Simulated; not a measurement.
Polymorphs of Ti₄Bi₂Te

All numbers below come from DFT PBE, scalar-relativistic, plane waves, PAW. Settings: cutoff 420 eV, Γ-centred meshes spaced at most about 0.3 Å⁻¹, and about 0.25 Å⁻¹ or finer for metals (2π included), Gaussian smearing. Spin is collinear in cells that carry moments; the others ran without spin or lost their moments.

The zero of energy is the elements' standard structures at the same level; no fitted shifts are applied.

All energies are static (0 K, no zero-point motion). Only the structures computed here compete, so a lower one can exist. The k mesh leaves some 4 meV/atom of noise in the energy of each metallic cell. Spin–orbit coupling, which can matter for Bi and Te, is left out. The reference form of Te is held partly by dispersion forces, which this level lacks. The magnetic state reached may not be the lowest.

Invented guesses were relaxed alike, and ends that match in structure, energy and magnetic state were merged. ΔE counts from the first row. Coordination counts Bi or Ti atoms around Te (for each partner element, those within 1.25 times its shortest distance or 1.15 times the sum of covalent radii, where it is the nearest in units of that sum or under 1.3; a plus sign parts groups by distance over the sum of covalent radii). The ends were matched against large subsets of the Crystallography Open Database and the Materials Project, so a missing match doesn't prove that a structure is unreported.

```
#                         reached from  type and space group  atoms  Å³/atom  coordination  ΔE (meV/atom)  gap on mesh (eV)           moments  in databases
1  a cell proposed by chemical analogy       I-42d (No. 122)     14     21.0          Te 8              0              0.00              none      no match
2                Pr2CdSb4 type (P-4m2)       P-4m2 (No. 115)      7     22.5        Te 4+4             47              0.00  parallel, 0.6 μB      no match
3                          random cell      P6/mmm (No. 191)      7     21.0          Te 8            113              0.00              none      no match
4  a cell proposed by chemical analogy      I4/mcm (No. 140)     14     21.5          Te 8            120              0.00              none      no match
```

The lowest: Space group I-42d (No. 122), tetragonal, a = 8.359 Å, c = 8.416 Å. Ti has 2 Te at 2.81–2.86 Å, 1 Ti at 2.91 Å, 4 Bi at 2.92–2.98 Å and 2 Ti at 3.23 Å; around Bi lie 8 Ti at 2.92–2.98 Å; around Te lie 8 Ti at 2.81–2.86 Å. Its energy over the elements is −0.23 eV/atom. A negative formation energy is needed for stability but isn't enough: competing phases decide. An observed structure of this formula, if there is one, may be missing.

```
Ti Bi Te
1.0
    -4.17961    4.17961    4.20776
     4.17961   -4.17961    4.20776
     4.17961    4.17961   -4.20776
Ti Bi Te
8 4 2
Direct
  0.80106 0.54419 0.90690
  0.63728 0.89415 0.09310
  0.29419 0.05106 0.40690
  0.10585 0.19894 0.74313
  0.64415 0.88728 0.59310
  0.94894 0.35585 0.24313
  0.11272 0.70581 0.75687
  0.45581 0.36272 0.25687
  0.25919 0.62500 0.13419
  0.37500 0.50919 0.63419
  0.49081 0.12500 0.86581
  0.87500 0.74081 0.36581
  0.75000 0.25000 0.50000
  0.00000 0.00000 0.00000
```

The second: Space group P-4m2 (No. 115), tetragonal, a = 3.964 Å, c = 10.039 Å. Ti on a site of symmetry -4m2 is surrounded by 4 Ti at 2.80 Å, 4 Bi at 2.91 Å and 4 Ti at 3.51 Å; around Ti on a second site of symmetry -4m2 lie 4 Ti at 2.80 Å, 4 Bi at 2.91 Å and 4 Ti at 3.51 Å; around Bi lie 8 Ti at 2.91 Å; Te has 4 Ti at 2.90 Å and 4 Bi at 3.50 Å; 1 more site not described. Counting Bi or Ti atoms around Te, the first has Te 8 and the second has Te 4+4. Cells relaxed within their symmetry can be saddle points.

```
CELL_PARAMETERS angstrom
3.96369 0.00000 0.00000
0.00000 3.96369 0.00000
0.00000 0.00000 10.03922
ATOMIC_POSITIONS crystal
Ti 0.50000 0.50000 0.00000
Ti 0.00000 0.00000 0.00000
Ti 0.50000 0.00000 0.28885
Ti 0.00000 0.50000 0.71115
Bi 0.50000 0.00000 0.78781
Bi 0.00000 0.50000 0.21219
Te 0.50000 0.50000 0.50000
```

Some structure types and database cells were kept out of the candidates from the start, so a known form may be missing.
